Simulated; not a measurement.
# Be started in the widest void in chalcopyrite ZnSnP2, 65 atoms, charge +2

All numbers come from an electronic-structure code (PAW, plane waves, no spin–orbit coupling) at the single k point (¼, ¼, ¼) without its symmetry partners. The atoms were relaxed with PBEsol in a fixed cell; other functionals are single points on those atoms unless said otherwise. The valence top and gap of the host come from its small cell on a dense mesh, with the band extrema sought between the mesh points, lined up by the mean potential, PBEsol gap 0.80 eV, HSE06 gap 1.72 eV. The charge correction uses an assumed dielectric constant of 10.

Cell: a = 11.244 Å, b = 11.244 Å, c = 11.281 Å, α = 90.00°, β = 90.00°, γ = 90.00°.

Nearest atoms after relaxation, from the placed atom (for vacancies from the middle of the vacant sites): P at 2.28 Å, P at 2.31 Å, P at 2.31 Å, P at 2.50 Å, Zn at 2.70 Å, Zn at 2.78 Å, Zn at 2.94 Å, Sn at 2.96 Å.

Chemical potentials μ are those of reference phases of the elements at zero temperature by the same functional (the usual solids, diamond for C, grey Sn, and the molecules H2, N2, O2, F2, Cl2, Br2 and S8).

| functional | E(defect) − E(host) − Σ nμ + q·E_VBM (eV) | monopole (eV) | alignment (eV) | formation energy at E_F = VBM (eV) | moment (μB) | wall time, shared host |
| --- | --- | --- | --- | --- | --- | --- |
| PBEsol | 0.54 | 0.73 | -0.05 | 1.22 | 0 (no spin) | 5.9 s on NVIDIA GB200 (relaxation) |

Question: Estimate the formation energy and moment that HSE06 gives on these atoms.

Answer: 0.66 eV at E_F = VBM (-0.04 eV before the monopole term 0.73 eV and the alignment -0.03 eV), moment 0 (no spin).

HSE06 one-electron levels near the gap (the ten most localised at most), from the host's valence top, not corrected for the charge's images:

```tsv
level (eV)	spin	filling	atoms sharing it	element of the atom with most weight
-0.21	both	2.00	48.8	spread
-0.19	both	2.00	50.7	spread
1.63	both	0.00	20.1	spread
```

All elements are taken at their own reference at once; growth conditions shift these energies, within the limits that competing phases set.

One k point and a cell of this size can leave errors of several tenths of an eV in such numbers.
